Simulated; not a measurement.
The system is BaCu.

```
Ba Cu
1.0
     0.00000    2.98757    2.98757
     2.98757    0.00000    2.98757
     2.98757    2.98757    0.00000
Ba Cu
1 1
Direct
  0.00000 0.00000 0.00000
  0.50000 0.50000 0.50000
```

The cell was built by a generator and needn't be a form met in nature.

* Program: an electronic-structure code
* Task: relaxation of cell and atoms
* Functional: r2SCAN
* Dispersion: D4
* Potentials or basis: built-in PAW
* Cutoff: 500 eV (not typed: the program's choice for these potentials)
* k mesh: 8 × 8 × 8
* Occupations: fermi-dirac, width 0.05 eV
* Spin: no spin polarisation

At the start: volume 26.67 Å³/atom.

Where does the relaxation end?

It ends after 6 steps and the volume is 35.16 Å³/atom (+31.9 %); space group Fm-3m (No. 225, to 0.05 Å).

The path:
| step | energy change (eV) | largest force (eV/Å) | volume (Å³) |
| --- | --- | --- | --- |
| 1 | 0.0000 | 0.0000 | 53.33 |
| 2 | -0.3373 | 0.0000 | 61.52 |
| 3 | -0.4226 | 0.0000 | 67.70 |
| 4 | -0.4293 | 0.0000 | 69.90 |
| 5 | -0.4295 | 0.0000 | 70.32 |
| 6 | -0.4334 | 0.0000 | 70.32 |

Final structure:
```
Ba Cu
1.0
     0.00000    3.27603    3.27603
     3.27603    0.00000    3.27603
     3.27603    3.27603    0.00000
Ba Cu
1 1
Direct
  0.00000 0.00000 0.00000
  0.50000 0.50000 0.50000
```

Caveat: the volume moved by over 15 %; the plane-wave basis is chosen anew once the cell has moved, so the energies of steps on either side of that aren't comparable; pairwise dispersion overbinds metals, which lowers pressure and volume; the PAW data sets come from PBE, with cores solved anew for the run's functional, which leaves a small shift of forces and pressure.

Run time: the r2SCAN+D4 cell relaxation behind this (2 atoms in its input) needed 22 s on 2 threads of Arm Neoverse V1, with a peak memory of 0.59 GiB. The command was `dft run input.yaml --threads 2 --pin off --max-ram 5632MiB --backend cpu --events-out ev --progress --plain --runs-dir out`. The host was shared, and the program was a development build.
